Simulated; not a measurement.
# LaN (zincblende): how the settings move a single-point run

Aim: see which settings change the result for LaN (zincblende), by how much, and at what cost.

Computed with the unnamed code (reference: DFT PBE, scalar-relativistic, plane waves, PAW, unless a step's input says otherwise).

2 further runs of the same task are left out: 2 set aside as unsound or not needed.

### 1 The starting structure

Symmetry: F-43m, No. 216, cubic system. Conventional cell: a = 5.613 Å, b = 5.613 Å, c = 5.613 Å, α = 90.00°, β = 90.00°, γ = 90.00°. La (site symmetry -43m) is surrounded by 4 N at 2.43 Å. N (site symmetry -43m) is surrounded by 4 La at 2.43 Å.

As a file:

```
CELL_PARAMETERS angstrom
0.00000 2.80648 2.80648
2.80648 0.00000 2.80648
2.80648 2.80648 0.00000
ATOMIC_POSITIONS crystal
La 0.00000 0.00000 0.00000
N 0.25000 0.25000 0.25000
```

### 2 Baseline

input.yaml reads:

```yaml
crystal:
  lattice:
    - [0.0, 2.8064815652, 2.8064815652]
    - [2.8064815652, 0.0, 2.8064815652]
    - [2.8064815652, 2.8064815652, 0.0]
  atoms:
    - { symbol: La, position: [0.0, 0.0, 0.0] }
    - { symbol: "N", position: [0.25, 0.25, 0.25] }
basis:
  ecutwfc: 420
  ecutrho_ratio: 4
kpoints:
  mp_grid: { grid: [8, 8, 8] }
hamiltonian:
  xc: pbe
scf:
  occupations: { method: gaussian, width: 0.05 }
output:
  forces: true
  stress: true
  eigenvalues: true
```

Run with:

```sh
$ dft run input.yaml --threads 4 --pin off --max-ram 6144MiB --backend cpu --events-out ev --progress --plain --runs-dir out
```

From the output:

```text
[...]
Basis set: ecut = 420 eV, 869 PW (Γ), exchange–correlation on 54×54×54 points (8 copies of the dense FFT grid, shifted against one another)
[...]
k-points: 29 of 512 (time reversal used)
[...]
SCF iter   1: F=—  HF=-6636.564440 eV  |F-HF|=—  |Δ(HF+E_count)|=         —  Δρ=3.86e-3  dr2=8.68e-3  ethr=1.77e-3  ⟨swp⟩=4.0  Hψ=1695  notcnv=0
preconditioner: auto → none  [insulator: Δε(μ)=1.199 eV  Ē_g=11.788 eV  σ=0.050 eV  W_gap=1.00  n_scr=14 (ndim 8)  ℏωp=20.9 eV  f_vac=0.000  D(μ)=0.00/eV (n_scr^D=0)  ε∞_Penn≈4.1]
SCF iter   2: F=—  HF=-6636.565870 eV  |F-HF|=—  |Δ(HF+E_count)|=   1.43e-3  Δρ=4.85e-3  dr2=1.16e-2  ethr=5.42e-5  ⟨swp⟩=2.5  Hψ=920  notcnv=0
[...]
SCF iter   5: F=—  HF=-6636.564121 eV  |F-HF|=—  |Δ(HF+E_count)|=   2.26e-5  Δρ=4.55e-5  dr2=4.71e-7  ethr=7.42e-8  ⟨swp⟩=2.9  Hψ=580  notcnv=0
SCF iter   6: F=-6636.564122 eV  HF=-6636.564122 eV  |F-HF|=4.25e-9  |Δ(HF+E_count)|=   8.00e-7  Δρ=8.30e-6  dr2=2.68e-8  ethr=6.25e-10  ⟨swp⟩=7.0  Hψ=1842  notcnv=0
[...]
SCF converged after 6 iterations
Free energy (F): -6636.564122 eV
[...]
E sigma→0 (E₀):  -6636.564122 eV
Fermi energy:    9.767309 eV
[...]
  P = ⅓ Tr σ = -0.0015 GPa (-0.015 kbar)
[...]
```

It took 1.1 s on 4 threads of Arm Neoverse N1, shared host; peak memory 0.32 GiB.

### 3 Variant: lower_state_search standard, n_extra_bands 2

input.yaml, as its differences from that of step 2:

```diff
@@ -17,2 +17,4 @@
   occupations: { method: gaussian, width: 0.05 }
+  lower_state_search: standard
+  n_extra_bands: 2
 output:
@@ -20,2 +22,5 @@
   stress: true
-  eigenvalues: true
+  write_density: true
+  write_potential: true
+  elf: true
+  volumetric_format: npy
```

Run with:

```sh
$ dft run input.yaml --threads 4 --pin off --max-ram 6144MiB --backend cpu --events-out ev --progress --plain --runs-dir out
```

The log of the run:

```text
Warning: RAYON_NUM_THREADS=4 ignored (pool sized by the plan → 4); use --threads N
scf.n_extra_bands = 2 over 8 filled bands (N_el = 16.0): the run solves 10 bands
Engine: dft, aarch64-unknown-linux-gnu
Pseudopotentials: kind: paw
Pseudopotential: La, paw, valence charge 11, recommended cutoff 420 eV (normal), La.paw
Pseudopotential: N, paw, valence charge 5, recommended cutoff 420 eV (normal), N.paw
Functional definition: PBE
  parameter kappa = 0.804
  parameter beta = 0.06672455060314922
  exchange = pbe_x(kappa = kappa, mu = beta*pi^2/3)
  correlation = pbe_c(beta = beta)
Crystal: 2 atoms, lattice volume = 44.210 Å³
Basis set: ecut = 420 eV, 869 PW (Γ), exchange–correlation on 54×54×54 points (8 copies of the dense FFT grid, shifted against one another)
Bands: 10, of which v1, the nominal top of the filled ones, is band 8 counted from 1 (7 counted from 0)
Symmetry: 24 space group operations
Space group: F-43m (ITA 216), of the structure as read, at distance tolerance 3.5e-5 Å
k-points: 29 of 512 (time reversal used)
Non-local potential: La, projectors of the file, l = 0: 3, l = 1: 2, l = 2: 2, l = 3: 3
Non-local potential: N, projectors of the file, l = 0: 2, l = 1: 2, l = 2: 1
PAW form: soft (Blöchl's): semilocal exchange-correlation on the pseudo side does not see the compensation charge
PAW one-centre angular grid: La, 590 points (default); XC on 64 Gauss nodes
PAW one-centre angular grid: N, 110 points (default); XC on 64 Gauss nodes
Initial density: superposition of atomic densities (neutral atoms: chi_scale 0, normalization atom), corrected by the library's trained network
Initial wavefunctions: pseudopotential atomic-orbital guess
Functional: x = pbe(κ = 0.804, μ = 0.2195149727645171), c = pbe(β = 0.06672455060314922)
SCF iter   1: F=—  HF=-6636.564376 eV  |F-HF|=—  |Δ(HF+E_count)|=         —  Δρ=3.86e-3  dr2=8.60e-3  ethr=1.77e-3  ⟨swp⟩=4.0  Hψ=1408  notcnv=0
preconditioner: auto → none  [insulator: Δε(μ)=1.199 eV  Ē_g=11.303 eV  σ=0.050 eV  W_gap=1.00  n_scr=14 (ndim 8)  ℏωp=20.9 eV  f_vac=0.000  D(μ)=0.00/eV (n_scr^D=0)  ε∞_Penn≈4.4]
SCF iter   2: F=—  HF=-6636.565832 eV  |F-HF|=—  |Δ(HF+E_count)|=   1.46e-3  Δρ=4.83e-3  dr2=1.14e-2  ethr=5.37e-5  ⟨swp⟩=2.5  Hψ=827  notcnv=0
SCF iter   3: F=—  HF=-6636.563850 eV  |F-HF|=—  |Δ(HF+E_count)|=   1.98e-3  Δρ=1.00e-3  dr2=3.90e-4  ethr=5.37e-5  ⟨swp⟩=2.0  Hψ=464  notcnv=0
SCF iter   4: F=—  HF=-6636.564096 eV  |F-HF|=—  |Δ(HF+E_count)|=   2.46e-4  Δρ=1.57e-4  dr2=1.08e-5  ethr=2.44e-6  ⟨swp⟩=2.0  Hψ=397  notcnv=0
SCF iter   5: F=—  HF=-6636.564121 eV  |F-HF|=—  |Δ(HF+E_count)|=   2.45e-5  Δρ=4.58e-5  dr2=4.27e-7  ethr=6.78e-8  ⟨swp⟩=2.4  Hψ=509  notcnv=0
SCF iter   6: F=-6636.564122 eV  HF=-6636.564122 eV  |F-HF|=6.36e-9  |Δ(HF+E_count)|=   7.46e-7  Δρ=7.61e-6  dr2=2.06e-8  ethr=6.25e-10  ⟨swp⟩=10.9  Hψ=2537  notcnv=0
SCF 1 converged in 6 iterations: F = -6636.564122 eV  dr2 = 2.06e-8
SCF converged after 6 iterations
Free energy (F): -6636.564122 eV
Harris-Foulkes:  -6636.564122 eV  (|F-HF|=6.36e-9)
Internal energy: -6636.564122 eV  (E = F + TS)
E sigma→0 (E₀):  -6636.564122 eV
Fermi energy:    9.767299 eV
--- Per-component energies (eV) ---
  E_band       = -32.072174
  E_kinetic    = 322.416235
  E_local      = -581.353549  (includes V_loc(G=0)·N_el)
  E_nonlocal   = 141.636523
  E_hartree    = 196.215454
  E_xc         = -200.228393
  E_vxc        = -224.899823  (∫ρ·V_xc dr)
  E_paw        = -5543.463231  (= ΣΔE_a)
  E_vpaw       = -82.300085  (= ΣTr[D̂ρ^β])
  E_aug_tail   = 0.000090  (compensation charges beyond the density's cutoff)
  E_ewald      = -971.787250
  E_smearing   = -0.000000  (= −TS)
  E_closure    = 0.000000  (closes the sum)
  Σ components = -6636.564122   (vs F -6636.564122, Δ=0.00e0)
--- Forces (eV/Å), atoms counted from 1 ---
  atom   1  La     0.00000000     0.00000000     0.00000000
  atom   2  N     -0.00000000     0.00000000    -0.00000000
  max |Σ_I F_I| component: 4.76e-16 eV/Å
--- Stress (GPa, compression-positive) ---
       -0.001589      -0.000000      -0.000000
        0.000000      -0.001589       0.000000
       -0.000000       0.000000      -0.001589
  P = ⅓ Tr σ = -0.0016 GPa (-0.016 kbar)
--- Band table (eV; the first three rows and the last of 29) ---
  k-point 0: bands = ["-21.7022", "-5.0635", "-5.0635", "-5.0635", "-2.4023", "7.2498", "7.2498", "7.2498", "10.3503", "12.9381"]
  k-point 1: bands = ["-21.6824", "-5.4227", "-5.0890", "-5.0890", "-2.1080", "7.2213", "7.3512", "7.3512", "10.8288", "12.8897"]
  k-point 2: bands = ["-21.6339", "-6.0813", "-5.1494", "-5.1494", "-1.6399", "7.4683", "7.5757", "7.5757", "11.5673", "12.8102"]
  k-point 28: bands = ["-21.5177", "-6.7391", "-5.7548", "-5.5205", "-0.7077", "7.8704", "8.0088", "8.9532", "11.5393", "12.4961"]
```

It took 1.5 s on 4 threads of Arm Neoverse N1, shared host; peak memory 0.33 GiB.

The changed input (search for lower states and band count) leaves the energy the same to the digits printed.

### 4 Changed: xc r2scan, pseudopotentials.kind paw, pseudopotentials.source jth

input.yaml, as its differences from that of step 2:

```diff
@@ -14,3 +14,4 @@
 hamiltonian:
-  xc: pbe
+  xc: r2scan
+  pseudopotentials: { kind: paw, source: jth }
 scf:
@@ -20,2 +21 @@
   stress: true
-  eigenvalues: true
```

Run with:

```sh
$ dft run input.yaml --threads 4 --pin off --max-ram 6144MiB --backend cpu --events-out ev --progress --plain --runs-dir out
```

The log of the run:

```text
Warning: basis.ecutwfc = 420 eV is below the records' recommended 1320 eV, and the density's cutoff is lower with it unless basis.ecutrho_ratio is high enough to keep the records' density cutoff: compare with a run at a higher cutoff
Warning: basis.ecutrho_ratio = 4 (ecutrho = 1680 eV) is below the records' recommended 5280 eV
Warning: <dir> the checks of this La dataset prove no rule for summing its radial tables, as where they were carried onto another mesh than they were made on, and Gregory's rule is taken, under which a leading mesh point left out moves its sums only by what lay on the interval it spanned. That does not make them correct, and they differ from Quantum ESPRESSO's on this file; a re-export a fraction of a mesh step off can move them. hamiltonian.pseudopotentials.radial_quadrature: simpson_from_first_knot sums it by `pw.x`'s rule; on a PAW file no value gives `pw.x`'s numbers. What more to know: hamiltonian.pseudopotentials.radial_quadrature, in the input reference
Warning: <dir> the checks of this N dataset prove no rule for summing its radial tables, as where they were carried onto another mesh than they were made on, and Gregory's rule is taken, under which a leading mesh point left out moves its sums only by what lay on the interval it spanned. That does not make them correct, and they differ from Quantum ESPRESSO's on this file; a re-export a fraction of a mesh step off can move them. hamiltonian.pseudopotentials.radial_quadrature: simpson_from_first_knot sums it by `pw.x`'s rule; on a PAW file no value gives `pw.x`'s numbers. What more to know: hamiltonian.pseudopotentials.radial_quadrature, in the input reference
Warning: RAYON_NUM_THREADS=4 ignored (pool sized by the plan → 4); use --threads N
Engine: dft, aarch64-unknown-linux-gnu
Pseudopotentials: kind: paw
Pseudopotential: La, paw, valence charge 11, recommended cutoff 840 eV (normal), La.paw
Pseudopotential: N, paw, valence charge 5, recommended cutoff 1320 eV (normal), N.paw
Functional definition: r2SCAN
  parameter k0 = 0.174
  parameter k1 = 0.065
  parameter a1 = 4.9479
  exchange = r2scan_x(k0 = k0, k1 = k1, a1 = a1)
  correlation = r2scan_c
Crystal: 2 atoms, lattice volume = 44.210 Å³
Basis set: ecut = 420 eV, 869 PW (Γ), exchange–correlation on 108×108×108 points (64 copies of the dense FFT grid, shifted against one another)
Bands: 12, of which v1, the nominal top of the filled ones, is band 8 counted from 1 (7 counted from 0)
Symmetry: 24 space group operations
Space group: F-43m (ITA 216), of the structure as read, at distance tolerance 3.5e-5 Å
k-points: 29 of 512 (time reversal used)
Non-local potential: La, projectors of the file, l = 0: 2, l = 1: 2, l = 2: 2, l = 3: 2
Non-local potential: N, projectors of the file, l = 0: 2, l = 1: 2
PAW form: soft (Blöchl's): semilocal exchange-correlation on the pseudo side does not see the compensation charge
PAW frozen core: La, regenerated for the run's functional (the file was generated under x = pbe(κ = 0.804, μ = 0.2195149727645171), c = pbe(β = 0.06672455060314922))
PAW frozen core: N, regenerated for the run's functional (the file was generated under x = pbe(κ = 0.804, μ = 0.2195149727645171), c = pbe(β = 0.06672455060314922))
PAW one-centre angular grid: La, 974 points (default); XC on 160 Gauss nodes
PAW one-centre angular grid: N, 302 points (default); XC on 160 Gauss nodes
Initial density: superposition of atomic densities (chi_scale 0.1, normalization cell, long waves kept (reshape's long-wave potential 0.00 eV rms))
Initial wavefunctions: pseudopotential atomic-orbital guess
Functional: x = r2scan, c = r2scan; τ floored in thin density (d = 2e-4 eV/Å³)
SCF iter   1: F=—  HF=-6636.433805 eV  |F-HF|=—  |Δ(HF+E_count)|=         —  Δρ=4.91e-2  dr2=2.03e0  dr2_τ=2.19e-1  ethr=3.10e-3  ⟨swp⟩=5.2  Hψ=2229  notcnv=0
preconditioner: auto → none  [insulator: Δε(μ)=2.123 eV  Ē_g=12.803 eV  σ=0.050 eV  W_gap=1.00  n_scr=14 (ndim 8)  ℏωp=20.9 eV  f_vac=0.000  D(μ)=0.00/eV (n_scr^D=0)  ε∞_Penn≈3.7]
SCF iter   2: F=—  HF=-6636.366099 eV  |F-HF|=—  |Δ(HF+E_count)|=   6.77e-2  Δρ=5.11e-2  dr2=9.98e-1  dr2_τ=4.31e-1  ethr=3.10e-3  ⟨swp⟩=3.3  Hψ=982  notcnv=0
SCF iter   3: F=—  HF=-6636.279168 eV  |F-HF|=—  |Δ(HF+E_count)|=   8.69e-2  Δρ=1.73e-2  dr2=2.26e-1  dr2_τ=4.35e-2  ethr=3.10e-3  ⟨swp⟩=3.6  Hψ=686  notcnv=0
SCF iter   4: F=—  HF=-6636.260278 eV  |F-HF|=—  |Δ(HF+E_count)|=   1.89e-2  Δρ=6.31e-3  dr2=2.86e-2  dr2_τ=5.07e-4  ethr=1.41e-3  ⟨swp⟩=2.2  Hψ=585  notcnv=0
SCF iter   5: F=—  HF=-6636.259399 eV  |F-HF|=—  |Δ(HF+E_count)|=   8.80e-4  Δρ=1.12e-3  dr2=6.06e-4  dr2_τ=6.80e-5  ethr=1.79e-4  ⟨swp⟩=2.0  Hψ=546  notcnv=0
SCF iter   6: F=—  HF=-6636.259615 eV  |F-HF|=—  |Δ(HF+E_count)|=   2.17e-4  Δρ=2.48e-4  dr2=4.11e-5  dr2_τ=3.70e-6  ethr=3.79e-6  ⟨swp⟩=2.7  Hψ=600  notcnv=0
SCF iter   7: F=—  HF=-6636.259614 eV  |F-HF|=—  |Δ(HF+E_count)|=   1.58e-6  Δρ=3.17e-5  dr2=8.71e-7  dr2_τ=3.09e-8  ethr=2.57e-7  ⟨swp⟩=2.0  Hψ=435  notcnv=0
SCF iter   8: F=-6636.259614 eV  HF=-6636.259614 eV  |F-HF|=4.17e-9  |Δ(HF+E_count)|=   1.41e-7  Δρ=4.23e-6  dr2=8.44e-9  dr2_τ=6.23e-10  ethr=6.25e-10  ⟨swp⟩=5.0  Hψ=1260  notcnv=0
SCF 1 converged in 8 iterations: F = -6636.259614 eV  dr2 = 8.44e-9
SCF converged after 8 iterations
Free energy (F): -6636.259614 eV
Harris-Foulkes:  -6636.259614 eV  (|F-HF|=4.17e-9)
Internal energy: -6636.259614 eV  (E = F + TS)
E sigma→0 (E₀):  -6636.259614 eV
Fermi energy:    9.958201 eV
--- Per-component energies (eV) ---
  E_band       = -39.230394
  E_kinetic    = 424.554534
  E_local      = -498.496525  (includes V_loc(G=0)·N_el)
  E_nonlocal   = -44.682077
  E_hartree    = 190.004131
  E_xc         = -345.624210
  E_vxc        = -352.593851  (∫ρ·V_xc dr)
  E_paw        = -5390.262914  (= ΣΔE_a)
  E_vpaw       = 34.918064  (= ΣTr[D̂ρ^β])
  E_aug_tail   = -0.000243  (compensation charges beyond the density's cutoff)
  E_vtau       = 17.059872  (kinetic-family band-sum trace: ∫τ·v_τ [+ j·A + Jᵃ·Aᵃ] dr)
  E_ewald      = -971.787250
  E_core_change = 0.034940  (= ΣΔE_core)
  E_smearing   = -0.000000  (= −TS)
  E_closure    = -0.000000  (closes the sum)
  Σ components = -6636.259614   (vs F -6636.259614, Δ=0.00e0)
--- Forces (eV/Å), atoms counted from 1 ---
  atom   1  La     0.00000000    -0.00000000     0.00000000
  atom   2  N     -0.00000000     0.00000000    -0.00000000
  max |Σ_I F_I| component: 4.16e-16 eV/Å
--- Stress (GPa, compression-positive) ---
        0.175559       0.000000      -0.000000
       -0.000000       0.175559       0.000000
       -0.000000       0.000000       0.175559
  P = ⅓ Tr σ = 0.1756 GPa (1.756 kbar)
```

Wall time 2 s (4 threads of Arm Neoverse N1, shared host); peak memory 0.36 GiB.

After a change of functional and potentials the difference of the totals has no physical meaning; the gap on the mesh goes from 1.17 to 1.50 eV. The cutoff is far under what these potentials recommend, so these values carry a basis error that can be large. Cost: 8 SCF cycles against 6, 2 s against 1.1 s.

[end of part 1 of 2]
